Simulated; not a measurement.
This input for ThS in the rocksalt structure was spoiled on purpose:

```yaml
crystal:
  lattice:
    - [0.0, 2.860794439, 2.860794439]
    - [2.860794439, 0.0, 2.860794439]
    - [2.860794439, 2.860794439, 0.0]
  atoms:
    - { symbol: Th, position: [0.5, 0.5, 0.5] }
    - { symbol: S, position: [0.0, 0.0, 0.0] }
basis:
  ecutwfc: 500
  ecutrho_ratio: 1
kpoints:
  mp_grid: { grid: [10, 10, 10] }
hamiltonian:
  xc: r2scan
scf:
  occupations: { method: gaussian, width: 0.05 }
  max_iter: 80
output:
  forces: true
  stress: true
```

Launched as:
```sh
dft run input.yaml --threads 2 --pin off --max-ram 2662MiB --backend cpu --events-out ev --progress --plain --runs-dir out
```

What the program printed:

```
Warning: basis.ecutrho_ratio = 1 (ecutrho = 500 eV) is below the records' recommended 2000 eV
```

SCF trace (energy estimate counted from the last row):
| iteration | ΔE (eV) | density residual (eV) |
| --- | --- | --- |
| 1 | 0.053 | 5.32e-2 |
| 2 | 3.1e-04 | 4.58e-3 |
| 3 | 6.6e-04 | 6.45e-4 |
| 4 | 6.0e-06 | 9.34e-5 |
| 5 | 1.0e-06 | 4.27e-6 |
| 6 | 0.000 | 6.03e-8 |

```
SCF 1 converged in 6 iterations: F = -14154.522990 eV  dr2 = 6.03e-8
SCF converged after 6 iterations
Free energy (F): -14154.522990 eV
E sigma→0 (E₀):  -14154.522225 eV
Entropy (-TS):   -0.001530 eV (-0.765 meV/atom)
Fermi energy:    15.136658 eV
--- Forces (eV/Å), atoms counted from 1 ---
  atom   1  Th     0.00000000     0.00000000     0.00000000
  atom   2  S      0.00000000     0.00000000     0.00000000
--- Stress (GPa, compression-positive) ---
        1.612081       0.000000       0.000000
        0.000000       1.612081       0.000000
        0.000000       0.000000       1.612081
  P = ⅓ Tr σ = 1.6121 GPa (16.121 kbar)
settings of this run that can trade accuracy for cost: basis.ecutrho_ratio < 4. Do not mix this run's numbers with those of runs without the same settings; the input reference describes each key
```

**Question.** What is wrong with it?

**Answer.** A density cutoff of only 1 times the waves' cutoff, where the density, a product of two waves, needs 4 times. Against the sound input: basis.ecutrho_ratio: 4 → 1 (the cap on iterations is only a precaution).

The run converged all the same; its warnings (cutoff below recommended) point to the fault. Its energy lies -34 meV/atom from the sound one.  The run before the change (r²SCAN, 500 eV, 10×10×10 mesh) gave:

```tsv
run	P (GPa)	gap on the mesh (eV)	cell moment (μB)	largest force component (eV/Å)
sound	0.0	metal	–	0.000
spoiled	1.6	metal	–	0.000
```

The start was a prototype's sites filled with these elements; the Crystallography Open Database holds the compound in this structure.

Timing: of two timed runs behind this (inputs of 2 atoms), the shorter took 2.7 s of wall time and the longer 11 s, on 2 threads (processor not recorded). For example: r2SCAN single point, 11 s. The program was a development build.
